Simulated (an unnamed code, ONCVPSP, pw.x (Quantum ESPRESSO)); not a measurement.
# Equation-of-state test of one ONCV potential (Sn (Z = 50))

| Quantity | Value |
| --- | --- |
| Element | Sn (Z = 50) |
| Generator | ONCVPSP 4.0.1.1 (patched build) |
| Type | optimised norm-conserving Vanderbilt (ONCV) |
| Functional | PBE |
| Relativity | scalar-relativistic |
| Frozen core | [Kr] 4d10 |
| Valence charge | 4 |
| Reference configuration | 5s2 5p2 |
| Partial waves | 5s: rc 2.20 bohr, ncon 4, nbas 8, qcut 3.3 1/bohr, 2 projectors, debl 2.9 Ha; 5p: rc 2.75 bohr, ncon 4, nbas 7, qcut 3.4 1/bohr, 2 projectors, debl 3 Ha |
| Local potential | polynomial inside 2.00 bohr (lpopt 5, dvloc0 0 Ha) |
| Core correction | Teter function, fcfact 2.25, rcfact 1.45 |

Atomic tests: cutoffs needed: 5.9 Ha and 29 Ha (the cutoffs (Ha) at which the residual kinetic energy of the hardest occupied pseudo-wave falls to 1 and 0.1 mHa per electron) The cutoffs count occupied waves only; projector 2 of the s channel, the hardest unoccupied one, needs 24 Ha at the loose tolerance.; ghost test: no bound ghost flagged; GHOST(+) flagged for s at 83.0 eV, p at 130.0 eV; largest excitation error: -348 meV (all-electron minus pseudo) for 5s1 5p0, out of 4 test configurations.

Crystal test: diamond Sn in pw.x 7.5, no spin, 8³ k-points, Fermi–Dirac smearing 0.01 Ry, cutoffs 70/280 Ry. The reference is all-electron LAPW (unnamed code) with the same functional, mesh and smearing; V0 and B0 come from Birch–Murnaghan fits to the pressures at five volumes. Errors are pseudo minus all-electron; Δ is the rms difference of the E(V) curves that follow from these fits, minima aligned, over ±6 % about the mean V0. Mesh and smearing are coarse, so the numbers serve the comparison and aren't converged zero-temperature values; the lattice is a test structure that the element need not adopt.

All-electron: a0 = 6.661 Å (V0 = 36.95 Å³/atom), B0 = 35.1 GPa.

Q: How far does the potential miss the all-electron equation of state?

A: mean pressure error (GPa): -8.52. The pressure does not cross zero within the volumes sampled, so no fit is given. This is a poor potential for the solid.

| V (Å³/atom) | P all-electron (GPa) | P pseudo (GPa) |
| --- | --- | --- |
| 34.936 | 2.25 | -7.56 |
| 35.856 | 1.13 | -7.96 |
| 36.775 | 0.16 | -8.29 |
| 37.694 | -0.67 | -8.56 |
| 38.614 | -1.39 | -8.77 |

Q: At the middle volume, how do free energy and pressure move when the wave cutoff is lowered (ecutrho kept at four times it)?

A:

| cutoff (Ry) | shift of F (meV/atom) | shift of P (GPa) |
| --- | --- | --- |
| 32 | +12.9 | -0.05 |
| 42 | +6.5 | +0.01 |
| 56 | +4.7 | -0.03 |

Input at the middle volume:

```
&control
  calculation='scf', prefix='x', pseudo_dir='./', outdir='./tmp', tstress=.true., disk_io='none'
/
&system
  ibrav=0, nat=2, ntyp=1, ecutwfc=70, ecutrho=280, nbnd=11,
  occupations='smearing', smearing='fd', degauss=0.01
/
&electrons
  conv_thr=1e-09, mixing_beta=0.4, electron_maxstep=70
/
ATOMIC_SPECIES
Sn 1.0 Sn.UPF
CELL_PARAMETERS angstrom
  0.00000000 3.32545361 3.32545361
  3.32545361 0.00000000 3.32545361
  3.32545361 3.32545361 0.00000000
ATOMIC_POSITIONS crystal
Sn 0.0000 0.0000 0.0000
Sn 0.2500 0.2500 0.2500
K_POINTS automatic
8 8 8 0 0 0
```

```bash
pw.x < Sn.scf.in > Sn.scf.out
```

Lines of the output:

```
Message from routine setup:
     using ibrav=0 with symmetry is DISCOURAGED, use correct ibrav instead
     lattice parameter (alat)  =       8.8872  a.u.
     unit-cell volume          =     496.3400 (a.u.)^3
     number of electrons       =         8.00
     number of Kohn-Sham states=           11
     kinetic-energy cutoff     =      70.0000  Ry
     charge density cutoff     =     280.0000  Ry
     scf convergence threshold =      1.0E-09
     Exchange-correlation= PBE
     number of k points=    29  Fermi-Dirac smearing, width (Ry)=  0.0100
     iteration #  1     ecut=    70.00 Ry     beta= 0.40
     total energy              =     -16.05702944 Ry
     estimated scf accuracy    <       0.05051773 Ry
     iteration #  2     ecut=    70.00 Ry     beta= 0.40
     total energy              =     -16.05456486 Ry
     estimated scf accuracy    <       0.01356214 Ry
     iteration #  3     ecut=    70.00 Ry     beta= 0.40
     total energy              =     -16.05532231 Ry
     estimated scf accuracy    <       0.00016710 Ry
     iteration #  4     ecut=    70.00 Ry     beta= 0.40
     c_bands:  1 eigenvalues not converged
     total energy              =     -16.05537957 Ry
     estimated scf accuracy    <       0.00000490 Ry
     iteration #  5     ecut=    70.00 Ry     beta= 0.40
     c_bands:  1 eigenvalues not converged
     total energy              =     -16.05538091 Ry
     estimated scf accuracy    <       0.00000040 Ry
     iteration #  6     ecut=    70.00 Ry     beta= 0.40
     total energy              =     -16.05538097 Ry
     estimated scf accuracy    <       0.00000002 Ry
     iteration #  7     ecut=    70.00 Ry     beta= 0.40
     the Fermi energy is     3.0273 ev
!    total energy              =     -16.05538099 Ry
     estimated scf accuracy    <          5.2E-10 Ry
     smearing contrib. (-TS)   =      -0.00214751 Ry
     The total energy is F=E-TS. E is the sum of the following terms:
     one-electron contribution =       3.02212156 Ry
     hartree contribution      =       1.13162588 Ry
     xc contribution           =      -6.49181975 Ry
     ewald contribution        =     -13.71516117 Ry
     convergence has been achieved in   7 iterations
          total   stress  (Ry/bohr**3)                   (kbar)     P=      -82.92
     Message from routine punch:
     Nothing written, as per user request (disk_io='none')
```

The run at the middle volume (29 k-points, 7 iterations) took about 9.7 s on one core of a shared host (AMD EPYC 9R45 96-Core Processor, 96 threads, 376 GiB, load 23).
